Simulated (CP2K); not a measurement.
Crystal: CoP.

```xyz
2
Lattice="2.7391 0.0000 0.0000 0.0000 2.7391 0.0000 0.0000 0.0000 2.9604" Properties=species:S:1:pos:R:3 pbc="T T T"
Co    0.0000    0.0000    0.0000
P     1.3696    1.3696    1.4802
```

The cell was built by a generator and needn't be a form met in nature.

Program: CP2K 2026.2. Alike in all runs: task band structure; spin collinear, ferromagnetic start; cell as given; k mesh 10 × 10 × 9.

Order these runs on this cell by their pressure, lowest first.
A. level r2SCAN; potentials or basis POTENTIAL_UZH Co GTH-SCAN-q17, P GTH-SCAN-q5; TZVP-MOLOPT-SCAN-GTH basis; smearing fermi-dirac 0.0259 eV; EPS_DEFAULT 1.0E-10; NGRIDS 4; points a segment of the path (NPOINTS) 6; bands added on the path 6; CUTOFF of the grids 1250 Ry
B. level LDA; potentials or basis GTH_POTENTIALS Co GTH-PADE-q17, P GTH-PADE-q5; TZVP-MOLOPT-PBE-GTH basis; smearing fermi-dirac 0.05 eV; EPS_DEFAULT 1.0E-10; NGRIDS 5; points a segment of the path (NPOINTS) 10; bands added on the path 6; CUTOFF of the grids 850 Ry
C. level PBEsol; potentials or basis POTENTIAL_UZH Co GTH-PBE-q17, P GTH-PBE-q5; TZVP-MOLOPT-PBE-GTH basis; smearing fermi-dirac 0.0259 eV; EPS_DEFAULT 1.0E-9; NGRIDS 5; points a segment of the path (NPOINTS) 6; bands added on the path 4; CUTOFF of the grids 850 Ry

B (-13.4 GPa), C (-5.9 GPa), A (6.5 GPa).

Caveats: the basis of atomic orbitals isn't converged, which shifts pressures, moduli and gaps; a cell with one magnetic atom can't hold antiferromagnetic order, which such compounds often take; the potentials were made for another functional, which shifts forces and pressure (some runs).

Wall-clock times with 2 atoms in the input: r2SCAN band structure, 7.9 min; PBEsol band structure, 9.4 min; LDA band structure, 10 min. They ran on one thread of Arm Neoverse V2. Launch command: `OMP_NUM_THREADS=1 cp2k.psmp -i cop_bands.inp -o cop_bands.out`. This isn't a like-for-like benchmark. The hosts were shared, so the times are rough.
